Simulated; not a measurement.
# PdSb (rocksalt): a single-point run

The task is a single-point run on PdSb (rocksalt). The structure is shown as the input types it.

Program: an electronic-structure code. Level of theory: DFT PBE, scalar-relativistic, plane waves, PAW. These are calculated values, not measurements.

1 further run of the same task is left out (it didn't finish). Runs told in other sessions of the task aren't counted.

## 1. Starting point

Symmetry: Fm-3m, No. 225, cubic system. Conventional cell: a = 5.553 Å, b = 5.553 Å, c = 5.553 Å, α = 90.00°, β = 90.00°, γ = 90.00°. Around Pd (site symmetry m-3m) lie 6 Sb at 2.78 Å. Around Sb (site symmetry m-3m) lie 6 Pd at 2.78 Å.

As a file:

```cif
data_structure
_symmetry_space_group_name_H-M 'P 1'
_symmetry_Int_Tables_number 1
_cell_length_a 3.9268
_cell_length_b 3.9268
_cell_length_c 3.9268
_cell_angle_alpha 60.000
_cell_angle_beta 60.000
_cell_angle_gamma 60.000
_cell_volume 42.82
loop_
_atom_site_label
_atom_site_type_symbol
_atom_site_fract_x
_atom_site_fract_y
_atom_site_fract_z
_atom_site_occupancy
Pd1 Pd 0.50000 0.50000 0.50000 1
Sb1 Sb 0.00000 0.00000 0.00000 1
```

## 2. The run

input.yaml

```yaml
crystal:
  lattice:
    - [0.0, 2.7767012551, 2.7767012551]
    - [2.7767012551, 0.0, 2.7767012551]
    - [2.7767012551, 2.7767012551, 0.0]
  atoms:
    - { symbol: Pd, position: [0.5, 0.5, 0.5] }
    - { symbol: Sb, position: [0.0, 0.0, 0.0] }
basis:
  ecutwfc: 420
  ecutrho_ratio: 4
kpoints:
  mp_grid: { grid: [1, 1, 1] }
hamiltonian:
  xc: pbe
scf:
  occupations: { method: gaussian, width: 0.05 }
  max_iter: 50
output:
  forces: true
  stress: true
```

Command:

```
dft run input.yaml --threads 2 --pin off --max-ram 2662MiB --backend cpu --events-out ev --progress --plain --runs-dir out
```

**Question.** How will this run end, and is anything wrong with its input?

The program finished normally. It gives a pressure of 23 GPa, which is large; a structure far from rest gives such values too, whatever the setting.

In the input, kpoints.mp_grid.grid is [1, 1, 1]. Band dispersion is ignored when only one k-point is used.

The test: set kpoints.mp_grid.grid to [12, 12, 12].

Time and hardware: of two timed runs behind this (inputs of 2 atoms), the shorter took 0.31 s of wall time and the longer 1.5 s, on 2 threads of Arm Neoverse V2. Among them: PBE single point, 1.5 s. The hosts were shared with other jobs. The program was a development build.
